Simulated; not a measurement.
A plane-wave DFT run (scalar-relativistic PAW potentials unless the input names others): input and command.

```yaml
crystal:
  lattice:
    - [3.2583900178, 0.0, 0.0]
    - [0.0, 3.2583900178, 0.0]
    - [0.0, 0.0, 3.2582950263]
  atoms:
    - { symbol: Sc, position: [0.5, 0.5, 0.5] }
    - { symbol: Cu, position: [0.0, 0.0, 0.0] }
basis:
  ecutwfc: 420
kpoints:
  mp_grid: { grid: [18, 18, 18] }
hamiltonian:
  xc: pbe
  hubbard: { sites: [{ species: Sc, l: f, u_eff: 4.0 }] }
scf:
  occupations: { method: gaussian, width: 0.1 }
  max_iter: 75
output:
  forces: true
  eigenvalues: true
  stress: true
```

```bash
dft run input.yaml --threads 1 --pin off --max-ram 2560MiB --backend cpu --events-out ev --progress --plain --runs-dir out
```

What will the program do with this input?

The program refuses it, because of a U on a shell that isn't there (hamiltonian.hubbard: not typed → {"sites": [{"species": "Sc", "l": "f", "u_eff": 4.0}]}). Without that key it is accepted.

Abridged log:
```
Error: inconsistent input (hamiltonian.hubbard.sites[].l, hamiltonian.hubbard.sites[].shell): the file of Sc doesn't list 4f, and it can't be added: PBE doesn't bind the shell 4f of the free atom, whose level lies at +1.03 eV. Type an atom or ion with it (hamiltonian.pseudopotentials.projection_atoms), take another file or name another shell
```